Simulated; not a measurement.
Cs3N under compression: one row to predict

The cell was found from a structure generator's guess, not taken from experiment.

All numbers below come from DFT PBE, scalar-relativistic, plane waves, PAW. Cutoff 420 eV, Γ-centred 6×6×4 mesh (8-atom cell), Gaussian smearing of 0.10 eV, collinear spin.

```
Cs N
1.0
     8.73634    0.00000    0.00000
    -4.36817    7.56589    0.00000
     0.00000    0.00000    7.55134
Cs N
6 2
Direct
  0.26067 0.26067 0.25000
  0.00000 0.26067 0.75000
  0.73933 0.00000 0.25000
  0.73933 0.73933 0.75000
  0.00000 0.73933 0.25000
  0.26067 0.00000 0.75000
  0.00000 0.00000 0.00000
  0.00000 0.00000 0.50000
```

The cell was set to several volumes, with shape and atoms relaxed at each where symmetry leaves them free. Pressure is positive in compression, and energies count from the lowest row. No row has a gap on its mesh.

| row | V (Å³/atom) | P (GPa) | ΔE (meV/atom) | largest moment (μB) |
| --- | --- | --- | --- | --- |
| 1 | 54.904 | 0.32 | 6.5 | 0.52 |
| 2 | 56.776 | ? | ? | ? |
| 3 | 58.648 | 0.15 | 1.6 | 0.55 |
| 4 | 60.519 | 0.08 | 0.4 | 0.56 |
| 5 | 62.391 | 0.01 | 0.0 | 0.57 |
| 6 | 64.263 | -0.06 | 0.3 | 0.57 |
| 7 | 66.135 | -0.10 | 1.0 | 0.58 |
| 8 | 68.630 | -0.14 | 2.5 | 0.58 |

Question: Find B = −V·ΔP/ΔV from rows 4 and 6 and from rows 1 and 3, and from the two its slope B′ and its value B0 at zero pressure.

Answer: Rows 4 and 6 give −(60.519 + 64.263)/2 × (-0.06 − (0.08))/(64.263 − 60.519) = 2.3 GPa at a mean pressure of 0.01 GPa. Rows 1 and 3 give −(54.904 + 58.648)/2 × (0.15 − (0.32))/(58.648 − 54.904) = 2.6 GPa at a mean pressure of 0.23 GPa. So B′ = (2.6 − 2.3)/(0.23 − (0.01)) = 1.36 and B0 = 2.3 − 1.36 × (0.01) = 2.3 GPa. A third-order Birch–Murnaghan fit to all the energies gives B0 = 1.7 GPa and B′ = 5.1.

Question: Estimate the pressure and energy of row 2.

Answer: From row 5, V0 = 62.391 × (1 + (0.01)/2.3) = 62.662 Å³/atom. Murnaghan's form P = (B0/B′)·[(V0/V)^B′ − 1] gives (2.3/1.36) × [(62.662/56.776)^1.36 − 1] = 0.24 GPa; the computed pressure is 0.23 GPa, so the estimate is off by +0.01 GPa. The work of compression from row 3, with the mean of the two pressures, gives ΔE = 1.6 + (0.24 + 0.15)/2 × (58.648 − 56.776)/160.2 × 1000 = 3.9 meV/atom (1 eV/Å³ = 160.2 GPa); the computed value is 3.6 meV/atom. Its largest moment is 0.53 μB.

Another magnetic order may lie lower. All volumes keep the k mesh of the relaxed cell. A later test with randomly moved atoms came back to the same energy, though modes that don't fit the test's cell weren't probed.

Wall times with 8 atoms in the input, where recorded: PBE cell relaxation (2 runs), 7 to 49 s each; PBE fixed-volume relaxation (7 runs), 82 s to 2.3 min each. They ran on one thread of AMD EPYC 9R45 (Zen 5). Launch command: `dft run input.yaml --threads 1 --pin off --max-ram 2560MiB --backend cpu --events-out ev --progress --plain --runs-dir out`. This isn't a like-for-like benchmark. The hosts were shared, so the times are rough. The program was a development build.
